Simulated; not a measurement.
YbNi5, a known structure type with other elements, at an estimated volume

```
CELL_PARAMETERS angstrom
2.38297 4.12743 0.00000
-2.38297 4.12743 0.00000
0.00000 0.00000 3.83608
ATOMIC_POSITIONS crystal
Ni 0.50000 0.50000 0.50000
Ni 0.50000 0.00000 0.50000
Ni 0.00000 0.50000 0.50000
Yb 0.00000 0.00000 0.00000
Ni 0.33330 0.33340 0.00000
Ni 0.66660 0.66670 0.00000
```

Single point with r2SCAN, no spin polarisation. Cutoff 500 eV, PAW datasets, 6×6×6 Γ-centred k mesh, fermi-dirac filling (width 0.0855 eV).

- Contacts: Ni–Ni at 2.36 Å: least valence density 0.40 e/Å³ and ELF 0.26 there. Yb–Ni at 2.75 Å: least valence density 0.22 e/Å³ and ELF 0.11 there. Both are smooth PAW fields, read partly inside the augmentation spheres.
- At the Fermi level: It is a metal, with about 12 states/eV a cell as the mean within 0.25 eV of the Fermi level, mostly Ni d (62 %) and Yb f (34 %).
- Charges: Bader charges in e: Yb +1.46, Ni -0.29. In the mean Yb gives up most and Ni takes most.
- Stress: The pressure is 6.6 GPa (compression positive), so with the atoms held at these fractions the cell would first expand.
- Formation energy: -0.15 eV an atom against the elements' usual phases (free molecules for gases, crystals otherwise, with no correction for O₂ or N₂), so it is bound against them; other compounds may still compete. Relaxing would lower it.

Origin: a known structure type with other elements, at an estimated volume, so it need not be a known compound. Caveats: no spin polarisation, so a magnetic state may lie lower; f levels without a U or exact exchange are poorly placed.

Cost: the run behind this (6 atoms in its input) took 3.6 min on one thread (processor not recorded). The program was a development build.
